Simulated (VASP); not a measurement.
# The (0 0 1) face of TiHg in VASP

Wanted: how the (0 0 1) face of TiHg relaxes, and what it costs to take an electron out. The start is a cell from a database of measured crystal structures.

Program: VASP 6.6.1. Level of theory: PBEsol; plane waves and PAW (Hg, Ti_sv), in the first sound run; inputs show where later runs differ. Results are calculated unless marked as measured.

This is a report of a sequence of runs, with most program output left out.

## (1) The structure

It takes space group P4/mmm (No. 123, tetragonal). Conventional cell: a = 3.009 Å, b = 3.009 Å, c = 4.041 Å, α = 90.00°, β = 90.00°, γ = 90.00°. Nearest to Hg lie 8 Ti at 2.93 Å and 4 Hg at 3.01 Å. Nearest to Ti lie 8 Hg at 2.93 Å and 4 Ti at 3.01 Å. Farther neighbours are not listed.

Coordinates:

```
Hg Ti
1.0
     3.00900    0.00000    0.00000
     0.00000    3.00900    0.00000
     0.00000    0.00000    4.04100
Hg Ti
1 1
Direct
  0.00000 0.00000 0.00000
  0.50000 0.50000 0.50000
```

## (2) The bulk reference

The surface energy counts from the bulk crystal, run with the slab's cutoff and functional on a dense mesh.

File INCAR:

```
SYSTEM = TiHg
PREC = Normal
ENCUT = 300
EDIFF = 1E-05
NELM = 120
ISMEAR = 1
SIGMA = 0.2
LREAL = .FALSE.
ALGO = Fast
GGA = PS
NBANDS = 18
LORBIT = 11
LWAVE = .FALSE.
LCHARG = .FALSE.
KPAR = 2
```

File POSCAR:

```
TiHg
1.0
    3.0090000000      0.0000000000      0.0000000000
    0.0000000000      3.0090000000      0.0000000000
    0.0000000000      0.0000000000      4.0410000000
Hg Ti
1 1
Direct
    0.0000000000      0.0000000000      0.0000000000
    0.5000000000      0.5000000000      0.5000000000
```

File KPOINTS:

```
Automatic mesh
0
Gamma
14 14 10
0 0 0
```

Potentials, in the order of the species: Hg and Ti_sv (PBE family, release 64).

On the command line:

```bash
$ mpirun -np 2 vasp_std
```

Elapsed: 27 s, on 2 MPI ranks of AMD EPYC 7R43, shared host; peak memory 0.25 GiB; 51 s of CPU time.

The PAW data sets were made with PBE, which is usual practice but a small mismatch for other functionals.

This step gave:

| Property | Result |
| --- | --- |
| electronic cycles | 19 |
| electrons | 24 |
| free energy (TOTEN) | -9.156 eV |
| energy at zero smearing | -9.155 eV |
| Fermi energy | 6.284 eV |
| labelled metallic, from the levels on this mesh | yes |

Energy at zero smearing: -9.15520 eV.

## (3) Surface relaxation

This step: PBEsol; plane waves and PAW (Ti_sv, Hg) (VASP 6.6.1).

System of this step: TiHg. The cell holds 6 atoms: 3 Ti and 3 Hg. Cell: a = 3.009 Å, b = 3.009 Å, c = 25.102 Å, α = 90.0°, β = 90.0°, γ = 90.0°. It derives from TiHg. The (0 0 1) slab of TiHg, cut from the database cell. Vacuum lies along c.

The free atoms relax, while those held by selective dynamics keep their cut positions.

INCAR, as its differences from that of step 2:

```diff
@@ -10,3 +10,3 @@
 GGA = PS
-NBANDS = 18
+NBANDS = 44
 LORBIT = 11
@@ -15 +15,10 @@
 KPAR = 2
+IBRION = 2
+NSW = 40
+ISIF = 2
+EDIFFG = -0.03
+POTIM = 0.4
+MAXMIX = 40
+IDIPOL = 3
+LDIPOL = .TRUE.
+DIPOL = 0.5 0.5 0.5
```

File POSCAR:

```
TiHg
1.0
    3.0090000000      0.0000000000      0.0000000000
    0.0000000000      3.0090000000      0.0000000000
    0.0000000000      0.0000000000     25.1025000000
Ti Hg
3 3
Selective dynamics
Direct
    0.5000000000      0.5000000000      0.2987750200  F F F
    0.5000000000      0.5000000000      0.4597550000  F F F
    0.5000000000      0.5000000000      0.6207349900  T T T
    0.0000000000      0.0000000000      0.3792650100  F F F
    0.0000000000      0.0000000000      0.5402450000  T T T
    0.0000000000      0.0000000000      0.7012249800  T T T
```

File KPOINTS:

```
Automatic mesh
0
Gamma
9 9 1
0 0 0
```

Potentials, in the order of the species: Ti_sv and Hg (PBE family, release 64).

On the command line:

```bash
$ mpirun -np 2 vasp_std
```

It took 6.3 min on 2 MPI ranks; peak memory 0.34 GiB.

The run keeps the 8 symmetry operations of its start, so it cannot find a distortion of lower symmetry.

The steps of the relaxation:

```tsv
step	energy less that of the first step (eV)	largest force (eV/Å)
1	0.0000	0.3721
2	-0.0060	0.3047
3	-0.0120	0.2045
4	-0.0165	0.3085
5	-0.0138	0.1732
6	-0.0160	0.1533
7	-0.0196	0.1404
8	-0.0198	0.1745
9	-0.0223	0.1500
10	-0.0274	0.0807
11	-0.0244	0.1195
12	-0.0285	0.0583
13	-0.0285	0.0521
14	-0.0284	0.0511
15	-0.0286	0.0073
```

The atoms that moved most (Å):

```tsv
atom	dx	dy	dz	length
Hg6	0.000	0.000	-0.187	0.187
Ti3	0.000	0.000	-0.085	0.085
Hg5	0.000	0.000	-0.047	0.047
```

Final coordinates:

```xyz
6
Lattice="3.0090 0.0000 0.0000 0.0000 3.0090 0.0000 0.0000 0.0000 25.1025" Properties=species:S:1:pos:R:3
Ti    1.5045    1.5045    7.5000
Ti    1.5045    1.5045   11.5410
Ti    1.5045    1.5045   15.4969
Hg    0.0000    0.0000    9.5205
Hg    0.0000    0.0000   13.5148
Hg    0.0000    0.0000   17.4159
```

This step gave:

- electronic cycles: 234
- electrons: 72
- free energy (TOTEN): -25.38 eV
- energy at zero smearing: -25.38 eV
- Fermi energy: 0.9668 eV
- dipole moment: 0, 0, 0.00873 e·Å

The run ended after 15 ionic steps, 0.029 eV below its first step, once the forces on the free atoms met EDIFFG = -0.03.

Only the dipole across the slab is computed (IDIPOL = 3); zeros along the plane are no results.

## (4) Vacuum level and density of states

A static run writes the electrostatic potential without exchange and correlation (LVHAR), which is flat in the vacuum and gives the level to count from. The dipole correction cancels the field that unlike faces would set up across the vacuum.

File INCAR:

```
SYSTEM = TiHg
PREC = Normal
ENCUT = 300
EDIFF = 1E-06
NELM = 120
ISMEAR = 1
SIGMA = 0.2
LREAL = .FALSE.
ALGO = Fast
GGA = PS
NBANDS = 54
LORBIT = 11
LWAVE = .TRUE.
LCHARG = .TRUE.
IDIPOL = 3
LDIPOL = .TRUE.
DIPOL = 0.5 0.5 0.498
LVHAR = .TRUE.
LVACPOTAV = .TRUE.
LELF = .TRUE.
NEDOS = 1500
```

File POSCAR:

```
TiHg
1.0
    3.0090000000      0.0000000000      0.0000000000
    0.0000000000      3.0090000000      0.0000000000
    0.0000000000      0.0000000000     25.1025000000
Ti Hg
3 3
Direct
    0.5000000000      0.5000000000      0.2987750200
    0.5000000000      0.5000000000      0.4597550000
    0.5000000000      0.5000000000      0.6173447037
    0.0000000000      0.0000000000      0.3792650100
    0.0000000000      0.0000000000      0.5383864911
    0.0000000000      0.0000000000      0.6937903930
```

KPOINTS is that of step 3.

On the command line:

```bash
$ mpirun -np 2 vasp_std
```

Elapsed: 65 s, on 2 MPI ranks; peak memory 0.25 GiB; 2.1 min of CPU time.

The DOS at the Fermi level is high for the number of transition-metal atoms. It is one value on this mesh and may be a narrow spike; if it stands, a magnetic instability is possible, which a run without spin can't show.

Numbers from this step:

| Item | Value |
| --- | --- |
| electronic cycles | 33 |
| Fermi energy | 0.9677 eV |
| DOS at the Fermi level | 10.98 states/eV/cell |
| dipole moment | 0, 0, 0.008799 e·Å |
| vacuum levels | 5.199, 5.022 eV |
| work functions of the upper and lower face | 4.231, 4.055 eV |

The density of states has structure finer than the step of the table below, so its rows give means over 1 eV, whole bins alone (the curve runs from -12.0 to 7.95 eV). Peaks (eV: height): total -7.4: 19.7, -7.0: 22.4, -0.1: 12.0, 1.7: 15.3, 3.5: 5.26, 4.1: 6.27, 5.7: 5.38; Ti d -0.1: 6.97, 1.7: 12.0, 3.0: 2.50, 3.5: 3.18, 4.1: 2.36; Hg d -7.0: 20.0.

Density of states against energy, zero at the Fermi level; means over each step; values in states/eV/cell:

```tsv
energy (eV)	total	Ti d	Hg d
-10	-0.00101	0	-1.2e-4
-9	0.632	0.00393	0.238
-8	12.9	0.114	10.4
-7	16.6	0.140	14.6
-6	2.48	0.0355	1.36
-5	0.907	0.0488	0.113
-4	1.51	0.107	0.299
-3	1.28	0.167	0.144
-2	2.14	0.415	0.156
-1	4.53	1.76	0.179
0	8.18	4.81	0.292
1	8.00	5.69	0.194
2	9.22	6.94	0.279
3	3.20	1.83	0.103
4	3.63	1.41	0.109
5	3.12	0.674	0.0794
6	3.14	0.481	0.103
7	2.33	0.294	0.117
```

The planar average of the electrostatic potential oscillates, so the rows of the table below give means over windows of 1.98 Å about each position, cut where the curve ends. Its maxima inside the range that stand out by 2 % of the span (Å: eV): 8.5: -1.90, 10.6: -2.01, 12.6: -2.36, 14.5: -2.29, 16.5: -3.07. Its minima: 7.6: -13.4, 9.5: -6.91, 11.5: -13.4, 13.5: -6.97, 15.5: -13.5, 17.4: -6.83.

Zero at the Fermi level. The planar average of the electrostatic potential by height; means over each step:

height (Å), planar average of the electrostatic potential (eV) and a bar from the least value:
```
     0.99        4.1 ##############################
     2.97        4.1 ##############################
     4.95        3.7 #############################
     6.93       -6.0 ####
     8.91       -5.0 ######
    10.89       -7.3 
    12.87       -5.5 #####
    14.85       -7.5 
    16.83       -5.7 ####
    18.81        1.6 #######################
    20.79        4.2 ##############################
    22.77        4.2 ##############################
    24.75        4.2 ##############################
```

Density of states in the PAW spheres, an atom over height of the layer and energy from the Fermi level.

Values in states/eV, 22 rows by 6 columns, each cell a mean:
```
1.47 0.12 1.03 0.14 1.14 0.17
2.57 0.33 1.95 0.27 1.94 0.27
1.62 0.24 1.26 0.31 1.52 0.25
0.91 0.32 0.84 0.32 0.86 0.32
0.45 0.29 0.60 0.30 0.44 0.18
0.38 0.30 0.49 0.30 0.30 0.09
0.19 0.24 0.20 0.20 0.17 0.10
0.11 0.23 0.15 0.22 0.13 0.08
0.07 0.09 0.09 0.12 0.13 0.19
0.05 0.20 0.07 0.12 0.07 0.18
0.05 0.18 0.08 0.23 0.12 0.41
0.05 0.37 0.08 0.33 0.10 0.31
0.03 0.29 0.06 0.30 0.03 0.04
0.01 0.12 0.04 0.19 0.05 0.20
0.01 0.06 0.01 0.09 0.04 0.27
0.02 0.25 0.03 0.20 0.04 0.22
0.02 0.49 0.03 0.48 0.04 0.43
0.02 0.69 0.04 0.69 0.05 1.08
0.03 2.40 0.04 2.16 0.05 4.16
0.07 6.60 0.09 5.18 0.11 6.54
0.06 5.32 0.13 5.64 0.17 5.56
0.06 4.86 0.16 5.28 0.18 3.74
```
Columns: height of the layer (Å) from 7.5 to 17.4; rows upwards: energy from the Fermi level (eV) from -7.9 to 0.5.

Force by atom:

```tsv
atom	x (eV/Å)	y (eV/Å)	z (eV/Å)	size
Ti1	0.000	0.000	0.257	0.257
Ti2	0.000	0.000	-0.152	0.152
Ti3	0.000	0.000	0.000	0.000
Hg4	0.000	0.000	-0.098	0.098
Hg5	0.000	0.000	-0.005	0.005
Hg6	0.000	0.000	-0.001	0.001
```

ELF in the ca plane at fractional y = 0.000, with atoms of Hg within 0.2 Å of it. It is the smooth field of the valence electrons, not physical close to the nuclei.

Values, 5 rows by 16 columns, each cell a mean:
```
0.00 0.00 0.01 0.05 0.20 0.60 0.62 0.40 0.27 0.18 0.36 0.36 0.27 0.18 0.37 0.33
0.00 0.00 0.00 0.02 0.13 0.47 0.47 0.36 0.34 0.33 0.35 0.35 0.34 0.33 0.36 0.33
0.00 0.00 0.00 0.04 0.12 0.42 0.43 0.35 0.29 0.27 0.35 0.34 0.30 0.27 0.36 0.34
0.00 0.00 0.01 0.02 0.15 0.52 0.51 0.37 0.34 0.33 0.36 0.35 0.35 0.33 0.36 0.32
0.00 0.00 0.04 0.07 0.21 0.63 0.66 0.41 0.22 0.18 0.37 0.37 0.22 0.16 0.37 0.33
```
Columns run along c (16.0 Å, from fractional 0.02 to 0.66 of the cell), rows up along a (3.0 Å). Atoms in or near the plane, at fractional coordinates: Hg at (0.38, 0.00), Hg at (0.54, 0.00).

Electrostatic potential energy in the ca plane at fractional y = 0.000, with atoms of Hg within 0.2 Å of it. With pseudopotentials it is smooth inside the atoms' cores, unlike the true potential.

Values in eV, 5 rows by 16 columns, each cell a mean:
```
  5   5   5   5   5   5   5   4 -11 -20  -1   3 -11 -20  -2   3
  5   5   5   5   5   5   3   2  -2  -6   1   2  -2  -6   1   2
  5   5   5   5   5   4   2   1   2   0   2   1   2   0   2   1
  5   5   5   5   5   5   3   3  -5 -11   1   2  -5 -11   1   2
  5   5   5   5   5   5   5   4 -13 -22  -2   4 -13 -22  -2   3
```
Columns run along c (16.0 Å, from fractional 0.02 to 0.66 of the cell; values clipped at the 3rd and 97th percentile), rows up along a (3.0 Å). Atoms in or near the plane, at fractional coordinates: Hg at (0.38, 0.00), Hg at (0.54, 0.00).

Valence density in the ca plane at fractional y = 0.000, with atoms of Hg within 0.2 Å of it. It is the smooth field of the valence electrons, not physical close to the nuclei.

Ten steps, logarithmic in the rise over the least value, from '0' (0.0 e/Å³) to '9' (5.1 e/Å³), each cell a mean:
```
00000000000000001122235799975322357999753223
00000000000000011222234678764322346787643233
00000000000000011222333455543333334555433333
00000000000000011223333333333333333333333333
00000000000000011223333344433333333444333333
00000000000000011222233567653323335676533333
00000000000000001122234789864322347898743223
00000000000000001122235899975322358999753223
```
Columns run along c (16.0 Å, from fractional 0.02 to 0.66 of the cell), rows up along a (3.0 Å). Atoms in or near the plane, at fractional coordinates: Hg at (0.38, 0.00), Hg at (0.54, 0.00).

The density of states holds every band computed, so its fall toward the upper end of the range is no gap.

The map of layer states is cut here 0.5 eV above the Fermi level, so it leaves out the states above that.

The vacuum level lies 4.23 eV above the Fermi level at the upper face; the two faces differ by 0.18 eV, the step that the slab's dipole of 0.009 e·Å makes.

The program found no field-free point at its default tolerance, and its printed vacuum level lies off the flat part of the planar average, by -0.01 eV at the upper face; the levels here are read from the flat part.

On this mesh the fine structure of the density of states is sampling noise, and high empty states may be cut by the number of bands.

## (5) Tunnelling image, filled states within 1 eV

A partial density over this window, at constant height above the top atom, is the Tersoff-Hamann picture of a tunnelling image.

File INCAR:

```
SYSTEM = TiHg
PREC = Normal
ENCUT = 300
EDIFF = 1E-05
NELM = 120
ISMEAR = 1
SIGMA = 0.2
LREAL = .FALSE.
ALGO = Fast
GGA = PS
NBANDS = 54
LWAVE = .FALSE.
LCHARG = .FALSE.
ISTART = 1
LPARD = .TRUE.
NBMOD = -3
EINT = -1 0
LSEPB = .FALSE.
LSEPK = .FALSE.
```

POSCAR is that of step 4.

KPOINTS is that of step 4.

The WAVECAR or CHGCAR of an earlier step is read.

On the command line:

```bash
$ mpirun -np 2 vasp_std
```

Elapsed: 2.2 s, on 2 MPI ranks.

Local density of states in the window along a and b. Constant height, 2.5 Å above the top atom.

Ten even steps from '_' (1.12 × 1e-3 e/Å³) to '@' (1.58 × 1e-3 e/Å³), each cell a mean:
```
@@@@@@@@%%####**++++====----------====++++**####%%@@@@@@
@@@@@@%%%%##****++======----------======++****##%%%%@@@@
%%%%%%%%####**++++====--------------====++++**####%%%%%%
%%%%######**++++==------::::::::::------==++++**######%%
####******++====----::::::......::::::----====++******##
******++++====----::::..............::::----====++++****
++++++======--::::......__________......::::--======++++
========----::::......______________......::::----======
======----::::......__________________......::::----====
----------::::....______________________....::::--------
--------::::......______________________......::::------
--------::::::....______________________....::::::------
====------::::....______________________....::::------==
========----::::....__________________....::::----======
++++++====----::::......__________......::::----====++++
****++++++====--::::::..............::::::--====++++++**
********++++====----::::..........::::----====++++******
########****++====----::::::::::::::----====++****######
%%%%%%%%##****++====------::::::------====++****##%%%%%%
@@@@@@%%%%##****++====--------------====++****##%%%%@@@@
@@@@@@@@%%####**++++====----------====++++**####%%@@@@@@
@@@@@@@@%%%%##**++++======------======++++**##%%%%@@@@@@
```
Columns: along a (fractional) from 0 to 0.964; rows upwards: along b (fractional) from 0 to 0.964.

Partial charge density in the ca plane at fractional y = 0.000, with atoms of Hg within 0.2 Å of it. It is the smooth field of the valence electrons, not physical close to the nuclei.

Ten steps, logarithmic in the rise over the least value, from '0' (0.00 × 1e-2 Å⁻³) to '9' (9.82 × 1e-2 Å⁻³), each cell a mean:
```
00000000000124567787777888876777778898877777
00000000000123567888877788777777777888778887
00000000000123567899887766678899887666788998
00000000000123567899988765678999987656789999
00000000000123567899988766678999987666789999
00000000000123567888887777777888877787778888
00000000000123567888777788877777777898777887
00000000000124567787777889886666778899877776
```
Columns run along c (16.0 Å, from fractional 0.02 to 0.66 of the cell), rows up along a (3.0 Å). Atoms in or near the plane, at fractional coordinates: Hg at (0.38, 0.00), Hg at (0.54, 0.00).

Shared out to the nearest atoms, the partial charge density has 78 % on Ti; its largest share on one atom is 30 % (Ti1), and it takes 4 of the 6 atoms to pass 80 %.

Between its 5th and 95th percentile the partial density varies by a factor of 1.3, which sets the contrast of the image.

## (6) The slab in a field, field -0.2

A field across the slab, with the atoms held, gives the electronic response: the dipole changes linearly with the field, and the energy has a linear term from the slab's own dipole and a quadratic one from its polarisability.

File INCAR:

```
SYSTEM = TiHg
PREC = Normal
ENCUT = 300
EDIFF = 1E-06
NELM = 120
ISMEAR = 1
SIGMA = 0.2
LREAL = .FALSE.
ALGO = Fast
GGA = PS
NBANDS = 44
LORBIT = 11
LWAVE = .FALSE.
LCHARG = .FALSE.
KPAR = 2
IDIPOL = 3
LDIPOL = .TRUE.
DIPOL = 0.5 0.5 0.498
EFIELD = -0.2
LVHAR = .TRUE.
```

POSCAR is that of step 5.

KPOINTS is that of step 5.

On the command line:

```bash
$ mpirun -np 2 vasp_std
```

Wall time 85 s (2 MPI ranks); peak memory 0.29 GiB.

This step gave:

```
electronic cycles       : 43
free energy (TOTEN)     : -25.40 eV
energy at zero smearing : -25.39 eV
Fermi energy            : 0.9284 eV
dipole moment           : 0, 0, -0.1306 e·Å
```

Zero at the Fermi level. Table of planar average of the electrostatic potential by height:

height (Å), planar average of the electrostatic potential (eV) and a bar from the least value:
```
      0.0        3.8 ############################
      0.5        3.1 ###########################
      1.0        3.2 ###########################
      1.5        3.3 ###########################
      2.0        3.4 ###########################
      2.5        3.5 ###########################
      3.0        3.6 ###########################
      3.5        3.7 ###########################
      4.0        3.8 ############################
      4.5        3.9 ############################
      5.0        3.8 ############################
      5.5        3.5 ###########################
      6.0        2.5 #########################
      6.5        0.0 ######################
      7.0       -8.1 ########
      7.5      -13.4 
      8.0       -8.1 ########
      8.5       -1.9 ##################
      9.0       -4.6 ##############
      9.5       -6.9 ##########
     10.0       -5.0 ##############
     10.5       -2.1 ##################
     11.0       -7.5 ##########
     11.5      -13.4 
     12.0       -9.0 #######
     12.5       -2.5 ##################
     13.0       -4.8 ##############
     13.5       -7.0 ##########
     14.0       -5.0 #############
     14.5       -2.3 ##################
     15.0       -8.3 ########
     15.5      -13.4 
     16.0       -8.6 ########
     16.5       -3.1 #################
     17.0       -5.6 #############
     17.5       -6.7 ###########
     18.0       -3.4 ################
     18.5        1.4 ########################
     19.0        3.5 ###########################
     19.5        4.2 ############################
     20.0        4.4 ############################
     20.5        4.5 #############################
     21.0        4.6 #############################
     21.5        4.7 #############################
     22.0        4.8 #############################
     22.5        4.9 #############################
     23.0        5.0 ##############################
     23.5        5.1 ##############################
     24.0        5.2 ##############################
     24.5        5.3 ##############################
```

Force by atom:

```tsv
atom	x (eV/Å)	y (eV/Å)	z (eV/Å)	size
Ti1	0.000	0.000	0.260	0.260
Ti2	0.000	0.000	-0.152	0.152
Ti3	0.000	0.000	-0.004	0.004
Hg4	0.000	0.000	-0.103	0.103
Hg5	0.000	0.000	-0.002	0.002
Hg6	0.000	0.000	0.001	0.001
```

VASP counts the dipole in electrons times Å, so a positive number points the physical dipole along −c. A positive EFIELD is likewise a physical field along −c.

Energy at zero smearing: -25.39203 eV.

## (7) The slab in a field, field -0.1

INCAR, as its differences from that of step 6:

```diff
@@ -18,3 +18,3 @@
 DIPOL = 0.5 0.5 0.498
-EFIELD = -0.2
+EFIELD = -0.1
 LVHAR = .TRUE.
```

POSCAR is that of step 6.

KPOINTS is that of step 6.

On the command line:

```bash
$ mpirun -np 2 vasp_std
```

Run time: 72 s. Hardware: 2 MPI ranks; peak memory 0.3 GiB.

Numbers from this step:

* electronic cycles: 46
* free energy (TOTEN): -25.39 eV
* energy at zero smearing: -25.38 eV
* Fermi energy: 0.9488 eV
* dipole moment: 0, 0, -0.06082 e·Å

[end of part 1 of 2]

[Lines on the potential files, build, host, timing and source positions are cut from VASP's logs without a mark.]

[Logs are printed without paths, hosts, clocks, repeated set-up lines and the standing remarks that a program may print on its own settings, such as how far it seeks lower states.]

[Hosts, paths, dates, database ids (printed as entryN), source tags and the programs' standing remarks are cut or masked in the printed files.]

[In band tables of VASP the shares of atoms and orbitals are scaled to a sum of 1 inside the atoms' spheres.]

[Runs that stopped without an error message from VASP are left out.]
